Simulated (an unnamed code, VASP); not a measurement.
## BeS in VASP and in the unnamed code

```
Be S
1.0
     3.43925    0.00000    0.00000
    -1.71962    2.97847    0.00000
     0.00000    0.00000    5.66714
Be S
2 2
Direct
  0.33333 0.66667 0.64331
  0.66667 0.33333 0.14331
  0.33333 0.66667 0.01747
  0.66667 0.33333 0.51747
```

The cell was built by a generator and needn't be a form met in nature.

Alike in both runs: task single point; functional PBE; k mesh 9 × 9 × 4; occupations gaussian, width 0.02 eV; no spin polarisation.

|  | VASP | unnamed code |
| --- | --- | --- |
| version | VASP 6.6.1 | unnamed code |
| potentials or method | VASP PAW PBE potentials, release 64 (Be, S) | scalar-relativistic, plane waves, PAW |
| plane-wave cutoff (eV) | 520 | 420 |
| valence electrons in the cell | 16 | 16 |

```csv
,VASP,unnamed code,unnamed code less VASP
gap on the k mesh at the Fermi level (eV),3.71,3.71,-0.005
least direct gap on the mesh (eV),5.09,5.08,-0.011
pressure (GPa),0.0,0.0,0.00
```

Caveats: an odd mesh through Γ misses points on the zone boundary, where band edges often lie. Expect the measured gap to be larger: semilocal functionals such as PBE lack the derivative discontinuity.

Run times:

- unnamed code: 51 s of wall time on 1 thread of an Arm Neoverse V1, started by `dft run input.yaml --threads 1 --pin off --max-ram 2048MiB --backend cpu --events-out ev --progress --plain --runs-dir out`.

Each time is that of a single run on a shared host, so it is rough. A run may also have computed things that aren't shown. The unnamed code was a development build.
